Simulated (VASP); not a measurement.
**A VASP 6.6.1 single-point calculation on RbCl**

INCAR

```
ISMEAR = -5
IBRION = -1
METAGGA = R2SCAN
LASPH = .TRUE.
NSW = 0
PREC = Accurate
ENCUT = 520
LWAVE = .FALSE.
LCHARG = .FALSE.
EDIFF = 1E-7
LREAL = .FALSE.
NELM = 90
SIGMA = 0.1
NBANDS = 15
ISIF = 2
ALGO = Normal
```

KPOINTS

```
KPOINTS created by Atomic Simulation Environment
0
Gamma
6 6 6
0 0 0
```

POSCAR

```
Rb Cl
 1.0000000000000000
    -0.0000000000000000    3.3058128185602906    3.3058128185602906
     3.3058128185602906   -0.0000000000000000    3.3058128185602906
     3.3058128185602906    3.3058128185602906   -0.0000000000000000
 Rb  Cl
   1   1
Cartesian
  0.0000000000000000  0.0000000000000000 -0.0000000000000000
  3.3058128185602906  3.3058128185602906  3.3058128185602906
```

The recommended PBE PAW datasets give the neutral cell 16 valence electrons.

Command

```
mpirun -np 1 vasp_std
```

Predict the outcome of this run.

It converged. Results: gap between bands v and c on the k mesh 5.56 eV; least direct gap on the k mesh 5.56 eV; pressure 0.0 GPa. Band v is the last that the valence electrons fill when counted band by band, and c is the next.

OSZICAR

```
N       E                     dE             d eps       ncg     rms          rms(c)
DAV:   1     0.590927024704E+02    0.59093E+02   -0.70345E+03   480   0.950E+02
DAV:   2    -0.234249101662E+02   -0.82518E+02   -0.75903E+02   719   0.172E+02
DAV:   3    -0.292310628219E+02   -0.58062E+01   -0.57667E+01   634   0.457E+01
DAV:   4    -0.293891144493E+02   -0.15805E+00   -0.15800E+00   724   0.755E+00
DAV:   5    -0.293906004776E+02   -0.14860E-02   -0.14860E-02   635   0.736E-01    0.274E+00
DAV:   6    -0.244095107488E+02    0.49811E+01   -0.11620E+00   762   0.705E+00    0.265E+00
DAV:   7    -0.243653482879E+02    0.44162E-01   -0.24998E-01   620   0.284E+00    0.146E+00
DAV:   8    -0.243780594275E+02   -0.12711E-01   -0.17249E-02   543   0.938E-01    0.574E-01
DAV:   9    -0.243844727309E+02   -0.64133E-02   -0.91724E-03   529   0.702E-01    0.164E-01
DAV:  10    -0.243852171456E+02   -0.74441E-03   -0.98335E-04   613   0.207E-01    0.502E-02
DAV:  11    -0.243853446640E+02   -0.12752E-03   -0.17569E-04   522   0.108E-01    0.158E-02
DAV:  12    -0.243853471976E+02   -0.25336E-05   -0.82072E-06   669   0.218E-02    0.841E-03
DAV:  13    -0.243853476972E+02   -0.49958E-06   -0.17951E-06   529   0.109E-02    0.872E-04
DAV:  14    -0.243853476292E+02    0.67921E-07   -0.11521E-07   615   0.263E-03
   1 F= -.24385348E+02 E0= -.24385348E+02  d E =0.000000E+00
```

On sound settings r²SCAN gives a gap of 5.56 eV on its mesh and a pressure of 0.0 GPa for the intended cell.

The VASP run behind this (2 atoms in its input) took 46 s of wall time on one MPI rank of Intel Xeon Platinum 8488C. The host was shared, so the time is rough.
